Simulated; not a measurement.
## Ti started on a Hf site and Ti started on a Hf site, 8.46 Å apart on the ideal sites in monoclinic HfO2, 96 atoms, charge 0 (first site at 0.639, 0.521, 0.604 in fractions of the cell)

All numbers come from an electronic-structure code (PAW, plane waves, no spin–orbit coupling) at the single k point (¼, ¼, ¼) without its symmetry partners. The atoms were relaxed with PBEsol in a fixed cell; other functionals are single points on those atoms unless said otherwise. The valence top and gap of the host come from its small cell on a dense mesh, with the band extrema sought between the mesh points, lined up by the mean potential, PBEsol gap 3.97 eV, HSE06 gap 5.67 eV.

Relaxed structure:

```xyz
96
Lattice="10.1920 0.0000 -0.0281 0.0000 10.3531 0.0000 -1.7307 0.0000 10.3983" Properties=species:S:1:pos:R:3 pbc="T T T"
Ti    1.1510    0.2652    1.0737
Ti    5.3814    5.4417    6.2584
Hf    0.3502    0.2277    6.2838
Hf    1.2313    5.3898    1.0758
Hf    0.3697    5.4025    6.2796
Hf    6.3312    0.2261    1.0664
Hf    5.4620    0.2132    6.2608
Hf    6.3115    5.4043    1.0706
Hf    3.4133    2.7793    1.5044
Hf    2.5846    2.8187    6.7142
Hf    3.3994    8.0135    1.4949
Hf    2.5703    7.9881    6.6969
Hf    8.5318    2.8115    1.4836
Hf    7.6299    2.8370    6.6797
Hf    8.5460    7.9954    1.5010
Hf    7.6440    7.9559    6.6895
Hf    3.0203    4.9571    4.1103
Hf    2.1334    4.9513    9.3109
Hf    2.9847   10.1344    4.0826
Hf    2.1194   10.1192    9.3183
Hf    8.0808    4.9425    4.1048
Hf    7.2152    4.9580    9.2677
Hf    8.0948   10.1279    4.0976
Hf    7.2510   10.1337    9.2956
Hf    0.8205    2.3573    3.6832
Hf   -0.0774    2.3539    8.8892
Hf    0.8009    7.5439    3.6737
Hf   -0.0664    7.5418    8.8849
Hf    5.8948    2.3651    3.6716
Hf    5.0316    2.3674    8.8585
Hf    5.8842    7.5303    3.6760
Hf    5.0511    7.5339    8.8682
O     0.0967    1.6632    1.7534
O    -0.8322    1.7126    7.0084
O     0.0645    6.9088    1.7743
O    -0.8060    6.9038    6.9783
O     5.1553    1.7270    1.7651
O     4.2953    1.7323    6.9593
O     5.1292    6.8890    1.7951
O     4.3273    6.8398    6.9385
O     4.5991    4.3090    0.8052
O     3.8173    4.3533    6.0299
O     4.6308    9.4720    0.7896
O     3.7473    9.4785    5.9917
O     9.7088    4.3020    0.7783
O     8.8615    4.2953    5.9746
O     9.7784    9.5298    0.8168
O     8.8297    9.4856    5.9904
O     4.1651    3.4331    3.4092
O     3.3072    3.4408    8.6026
O     4.1448    8.6054    3.4037
O     3.3256    8.6104    8.5792
O     9.2872    3.4338    3.3659
O     8.3753    3.4289    8.5888
O     9.2685    8.6173    3.3896
O     8.3959    8.6098    8.5944
O    -0.3737    0.8593    4.3852
O    -1.2171    0.8337    9.6453
O    -0.3714    6.0341    4.3826
O    -1.2376    6.0181    9.5721
O     4.7236    0.8415    4.3590
O     3.8592    0.8577    9.5675
O     4.7444    6.0099    4.4319
O     3.8570    6.0358    9.5702
O     1.8635    3.9208    2.4861
O     1.0019    3.9222    7.6871
O     1.8399    9.1612    2.4347
O     1.0116    9.0972    7.6749
O     6.9732    3.9205    2.4614
O     6.0706    3.9847    7.6195
O     6.9633    9.0987    2.4739
O     6.0943    9.0974    7.6712
O     2.7481    1.2882    0.1337
O     1.9323    1.3336    5.3074
O     2.7935    6.5013    0.1011
O     1.9445    6.5067    5.3002
O     7.9058    1.3302    0.0870
O     7.0242    1.3247    5.2861
O     7.8936    6.5102    0.0943
O     6.9790    6.4647    5.3188
O     2.3550    1.2592    2.6951
O     1.5003    1.2628    7.9106
O     2.3661    6.4332    2.7046
O     1.5082    6.4310    7.8978
O     7.4697    1.2544    2.6845
O     6.5969    1.2568    7.8896
O     7.4617    6.4392    2.6975
O     6.5858    6.4361    7.8803
O     1.4844    3.8393    5.0953
O     0.5685    3.8232   10.2845
O     1.4366    9.0122    5.0777
O     0.5700    9.0082   10.2748
O     6.5315    3.8316    5.0612
O     5.6674    3.8357   10.2626
O     6.5298    8.9995    5.0713
O     5.7151    9.0159   10.2803
```

Chemical potentials μ are those of reference phases of the elements at zero temperature by the same functional (the usual solids, diamond for C, grey Sn, and the molecules H2, N2, O2, F2, Cl2, Br2 and S8).

| functional | E(defect) − E(host) − Σ nμ + q·E_VBM (eV) | monopole (eV) | alignment (eV) | formation energy at E_F = VBM (eV) | moment (μB) | wall time, shared host |
| --- | --- | --- | --- | --- | --- | --- |
| PBEsol | 3.37 | 0.00 | 0.00 | 3.37 | 0 (no spin) | 15 s on NVIDIA H100 (relaxation) |
| HSE06 | 3.50 | 0.00 | 0.00 | 3.50 | 0 (no spin) | 110 s on NVIDIA H100 |

HSE06 one-electron levels near the gap (the ten most localised at most), from the host's valence top:

| level (eV) | spin | filling | atoms sharing it | element of the atom with most weight |
| --- | --- | --- | --- | --- |
| -0.23 | both | 2.00 | 37.3 | spread |
| -0.19 | both | 2.00 | 39.6 | spread |
| 4.52 | both | 0.00 | 3.4 | Ti |
| 4.52 | both | 0.00 | 3.5 | Ti |
| 4.65 | both | 0.00 | 4.0 | Ti |
| 4.68 | both | 0.00 | 3.7 | Ti |
| 5.16 | both | 0.00 | 3.3 | Ti |
| 5.16 | both | 0.00 | 3.3 | Ti |
| 5.79 | both | 0.00 | 23.6 | Ti |
| 5.88 | both | 0.00 | 48.5 | spread |

All elements are taken at their own reference at once; growth conditions shift these energies, within the limits that competing phases set.

The runs had no spin; a d shell or close levels can favour a state with a moment.

One k point and a cell of this size can leave errors of several tenths of an eV in such numbers.
